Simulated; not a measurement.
**CoF₂: input and output**

input.yaml

```yaml
crystal:
  lattice:
    - [4.431364, 0.0, 0.0]
    - [0.0, 4.431364, 0.0]
    - [0.0, 0.0, 2.925486]
  atoms:
    - { symbol: Co, position: [0.0, 0.0, 0.0] }
    - { symbol: Co, position: [0.5, 0.5, 0.5] }
    - { symbol: F, position: [0.303, 0.303, 0.0] }
    - { symbol: F, position: [0.197, 0.803, 0.5] }
    - { symbol: F, position: [0.697, 0.697, 0.0] }
    - { symbol: F, position: [0.803, 0.197, 0.5] }
  symmetry: { tolerance: 0.0003 }
kpoints:
  mp_grid: { grid: [8, 8, 11], shift: [0, 0, 0] }
  band_path:
    path:
      - [0.0, 0.0, 0.0]
      - [0.0, 0.5, 0.0]
      - [0.5, 0.5, 0.0]
      - [0.0, 0.0, 0.0]
      - [0.0, 0.0, 0.5]
      - [0.0, 0.5, 0.5]
      - [0.5, 0.5, 0.5]
      - [0.0, 0.0, 0.5]
      - [0.0, 0.5, 0.0]
      - [0.0, 0.5, 0.5]
      - [0.5, 0.5, 0.0]
    npoints: 6
magnetization:
  spin_polarized: false
scf:
  occupations: { method: fermi_dirac, width: 0.0222 }
  lower_state_search: "off"
  max_iter: 200
hamiltonian:
  pseudopotentials: { kind: paw }
  xc: pbe
basis:
  ecutwfc: 420
  fft_grid_basis: typed
output:
  forces: true
  stress: true
  eigenvalues: true
  bader: true
  populations: true
  elf: true
  write_potential: true
  volumetric_format: npy
  dos:
    e_range: [-12, 8]
    de: 0.05
    projected: { site_lists: { Co: [Co], F: [F] } }
checkpoint:
  read: saved_state
```

The saved state is an earlier solution for the same cell, perhaps on another mesh. 

Parts of the output:

```
Pseudopotentials: kind: paw
Pseudopotential: Co, paw, valence charge 17, recommended cutoff 420 eV (normal), Co.paw
Pseudopotential: F, paw, valence charge 7, recommended cutoff 420 eV (normal), F.paw
Functional definition: PBE
  exchange = pbe_x(kappa = kappa, mu = beta*pi^2/3)
  correlation = pbe_c(beta = beta)
Crystal: 6 atoms, lattice volume = 57.448 Å³
Basis set: ecut = 420 eV, 1145 PW (Γ), exchange–correlation on 60×60×40 points (8 copies of the dense FFT grid, shifted against one another)
Bands: 38, of which v1, the nominal top of the filled ones, is band 31 counted from 1 (30 counted from 0)
Symmetry: 16 space group operations
Space group: P42/mnm (ITA 136), of the structure as read, at distance tolerance 1.2e-3 Å
k-points: 90 of 704
Initial density: read from a saved state, or passed on in memory by an earlier SCF of this step, an earlier step, the calling program or the single point that the run made first
Functional: x = pbe(κ = 0.804, μ = 0.2195), c = pbe(β = 0.0667)
SCF iter   1: F=—  Δρ=4.88e-3  dr2=2.49e-3
SCF iter   2: F=—  Δρ=7.55e-3  dr2=6.47e-3  recentre
SCF iter   3: F=—  Δρ=7.72e-4  dr2=1.27e-4
SCF iter   4: F=—  Δρ=2.58e-4  dr2=2.70e-5
SCF iter   5: F=—  Δρ=1.38e-4  dr2=5.46e-6
SCF iter   6: F=—  Δρ=3.99e-5  dr2=3.13e-7
SCF iter   7: F=-13482.6109 eV  Δρ=7.59e-6  dr2=1.02e-8
Free energy (F): -13482.6109 eV
Harris-Foulkes:  -13482.6109 eV  (|F-HF|=7.46e-9)
Internal energy: -13482.6005 eV  (E = F + TS)
E sigma→0 (E₀):  -13482.6057 eV
Entropy (-TS):   -0.0104 eV (-1.735 meV/atom)
Fermi energy:    11.1741 eV
--- Per-component energies (eV) ---
  E_band       = -796.6820
  E_kinetic    = 1726.6708
  E_local      = -9336.0058  (includes V_loc(G=0)·N_el)
  E_nonlocal   = 1232.7134
  E_hartree    = 3825.1708
  E_xc         = -630.9590
  E_vxc        = -811.4510  (∫ρ·V_xc dr)
  E_paw        = -3844.1796  (= ΣΔE_a)
  E_vpaw       = -1258.9502  (= ΣTr[D̂ρ^β])
  E_aug_tail   = 0.0080  (compensation charges beyond the density's cutoff)
  E_ewald      = -6456.0191
  E_smearing   = -0.0104  (= −TS)
--- Forces (eV/Å), atoms counted from 1 ---
  atom   1  Co     0.0000     0.0000     0.0000
  atom   2  Co     0.0000     0.0000     0.0000
  atom   3  F     -0.2024    -0.2024     0.0000
  atom   4  F      0.2024    -0.2024     0.0000
  atom   5  F      0.2024     0.2024     0.0000
  atom   6  F     -0.2024     0.2024     0.0000
--- Stress (GPa, compression-positive) ---
       20.0957       0.0000       0.0000
        0.0000      20.0957       0.0000
        0.0000       0.0000      26.1962
  P = ⅓ Tr σ = 22.1292 GPa (221.292 kbar)
--- Löwdin populations: 6 sites ---
  site symbol       q [e]
     0     Co     15.9487
     1     Co     15.9487
     2      F      7.4844
     3      F      7.4844
     4      F      7.4844
     5      F      7.4844
  spilling = 0.0027 (of n_electrons = 62.0000)
--- Bader charges: 6 sites ---
  site symbol  charge [e]  shift [e]
     0     Co      1.3059     0.0055
     1     Co      1.3059     0.0055
     2      F     -0.6530     0.0028
     3      F     -0.6530     0.0028
     4      F     -0.6530     0.0028
     5      F     -0.6530     0.0028
```

Origin: a known structure type with other elements, at an estimated volume, so it need not be a known compound. Caveats: no spin polarisation, so a magnetic state may lie lower; atoms or cell far from equilibrium.

The run behind this (6 atoms in its input) took 45 s (wall time) on one thread (processor not recorded). The program was a development build.
